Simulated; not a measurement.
The elements of this relaxed trial crystal are hidden behind letters.

```
lattice vectors (Å)
  -1.5702    1.5702    5.6518
   1.5702   -1.5702    5.6518
   1.5702    1.5702   -5.6518
fractional positions
X 0.0000 0.0000 0.0000
Z 0.6765 0.6765 0.0000
Z 0.3235 0.3235 0.0000
```

All numbers below come from DFT PBE, scalar-relativistic, plane waves, PAW. The final run on the 3-atom cell used 420 eV, a Γ-centred 20×20×20 mesh, 0.10 eV smearing and collinear spin.

* Space group: I4/mmm (No. 139)
* Conventional cell: a = 3.140 Å, c = 11.304 Å
* Volume per atom: 18.58 Å³
* Density: 2.95 g/cm³
* Energy over the elements: −0.25 eV/atom
* Gap on the 20×20×20 mesh of the 3-atom cell: 0 eV (a metal)
* Net moment per atom: 0.11 μB

Energies are uncorrected and count from the elements' standard states at the same level.

Question: X is a d-block element of period 4 and Z is a p-block element of period 3. Which elements are they?

Answer: X = Sc, Z = Al, so the formula is ScAl2. Density times volume gives a mean mass of 2.95 × 18.58/1.6605 = 33.0 u per atom, and this set has 33.0 u. Among the elements that the hints allow, noble gases aside, only these give it. Sc has 8 Al at 2.99 Å, 4 Sc at 3.14 Å and 2 Al at 3.66 Å; Al has 4 Al at 2.77 Å, 4 Sc at 2.99 Å, 4 Al at 3.14 Å and 1 Sc at 3.66 Å.

Another magnetic order may lie lower. Symmetry constrained the relaxation, so the result can be a saddle point. Another cell of ScAl2 relaxed alike but without spin, in Cmcm, lies 68 meV/atom lower, so this cell isn't the stable form at this level.

Wall times, where recorded: PBE single point (2 runs, 3 atoms), 3.9 to 17 s each; PBE cell relaxation (3 runs, 3 to 6 atoms), 41 s to 15 min each. They ran on one thread of Intel Xeon at 2.5 GHz (Skylake/Cascade Lake). Launch command: `dft run input.yaml --threads 1 --pin off --max-ram 2560MiB --backend cpu --events-out ev --progress --plain --runs-dir out`. The times give a sense of scale, and aren't a controlled comparison. The hosts were shared, and the program was a development build.
